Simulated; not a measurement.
**Na3YCl6: Core-level photoemission**

Cell: a diffraction structure from the COD, ions relaxed with PBE at fixed cell; a hole's nearest image is 6.9 Å away.

Space group P2_1/c (No. 14); a = 6.8558, b = 7.2550, c = 12.1574 Å, β = 123.45°.

| site | Wyckoff | site symmetry | x | y | z |
| --- | --- | --- | --- | --- | --- |
| Na1 | 4e | 1 | 0.2876 | 0.5791 | 0.7600 |
| Na5 | 2b | -1 | 0.5000 | 0.0000 | 0.0000 |
| Y7 | 2c | -1 | 0.0000 | 0.5000 | 0.0000 |
| Cl9 | 4e | 1 | 0.9036 | 0.4333 | 0.7603 |
| Cl13 | 4e | 1 | 0.2505 | 0.1942 | 0.0806 |
| Cl17 | 4e | 1 | 0.3811 | 0.6801 | 0.0658 |

One atom of each set is listed.

Method: Kohn–Sham DFT, PBE, plane waves and PAW, scalar-relativistic, 420 eV cutoff, Γ-centred 4×3×2 k-points, fixed occupations.

Each value is a total-energy difference between the cell with one core hole and the ground state (ΔSCF), counted from the top of the valence band. The cell with the hole is spin-polarised, as the shell with the hole is left with one unpaired spin. The periodic images are corrected with the calculated ε∞ = 2.76, 2.75, 2.77.

(1) Give the Na 1s, Y 3d, Cl 2p lines of each distinct site.

The program doubts some values: the hole's higher moments are large; the potential far from the hole hasn't levelled off. Shifts between sites are good to a few tenths of an eV; absolute PBE values can be off by an eV or more, and the 3d and 4f lines of heavy atoms by several eV. Multiplets, satellites and widths aren't calculated.

## Answers

(1) 

```
 line  atom                                              first shell  E_B (eV)  shift from the lowest of its kind (eV)  j = l + ½ / j = l − ½ (eV)
Na 1s     1                 7 Cl at 2.81–3.48 Å; also 1 Cl at 3.82 Å    1068.4                                    0.51                           –
Na 1s     5                                      6 Cl at 2.72–2.87 Å    1067.9                                    0.00                           –
 Y 3d     7                                      6 Cl at 2.62–2.65 Å     154.9                                       –               154.0 / 156.1
Cl 2p     9                       1 Y at 2.65 Å, 3 Na at 2.83–2.87 Å     196.7                                    0.00               196.1 / 197.8
Cl 2p    13                       1 Y at 2.64 Å, 3 Na at 2.78–3.12 Å     196.7                                    0.00               196.1 / 197.8
Cl 2p    17  1 Y at 2.62 Å, 2 Na at 2.72–2.81 Å; also 1 Na at 3.27 Å     196.8                                    0.09               196.2 / 197.8
```

For p, d and f shells E_B is the weighted mean of the two lines, whose splitting comes from the free atom's Dirac orbitals.

Cost: the run behind this (20 atoms in its input) took 5.2 min of wall time on 4 threads of Arm Neoverse V1, with a peak memory of 2.2 GiB. Command: `dft run input.yaml --threads 4 --pin off --max-ram 8192MiB --backend cpu --events-out ev --progress --plain --runs-dir out`. The host was shared with other jobs. The program was a development build.
